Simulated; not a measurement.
**Two states of CaCrO3**

```
CELL_PARAMETERS angstrom
0.00000 3.76798 3.76798
3.76798 0.00000 3.76798
3.76798 3.76798 0.00000
ATOMIC_POSITIONS crystal
Cr 0.00000 0.00000 0.00000
Cr 0.50000 0.50000 0.50000
O 0.75000 0.25000 0.25000
O 0.25000 0.75000 0.75000
O 0.25000 0.75000 0.25000
O 0.75000 0.25000 0.75000
O 0.25000 0.25000 0.75000
O 0.75000 0.75000 0.25000
Ca 0.25000 0.25000 0.25000
Ca 0.75000 0.75000 0.75000
```

Level: PBE; 420 eV; 6×6×6 Γ-centred mesh; fermi-dirac occupations (width 0.1 eV); the program, fixed geometry.

State A: Cr1 down, Cr2 up (collinear spin). State B: Cr1 up, Cr2 up (collinear spin).

Problem. Compare the two self-consistent states.

Solution. State A is lower by 26.5 meV an atom at zero smearing; in free energy at this smearing B lies +25.5 meV an atom from A.

```json
{"state": "A", "free energy (meV/atom)": "0.0", "largest moment in a small sphere (μB)": "1.38", "net moment (μB/cell)": "0.00", "gap on mesh (eV)": "metal", "pressure (GPa)": "0.3", "largest force (eV/Å)": "0.00"}
{"state": "B", "free energy (meV/atom)": "25.5", "largest moment in a small sphere (μB)": "1.51", "net moment (μB/cell)": "3.92", "gap on mesh (eV)": "metal", "pressure (GPa)": "1.8", "largest force (eV/Å)": "0.00"}
```

Origin: a known structure type with other elements, at an estimated volume, so it need not be a known compound. Caveats: semilocal functionals often miss the gap of such magnets.

Time and hardware: of two timed runs behind this (inputs of 10 atoms), the shorter took 65 s of wall time and the longer 4.8 min, on 2 threads (processor not recorded). The program was a development build.
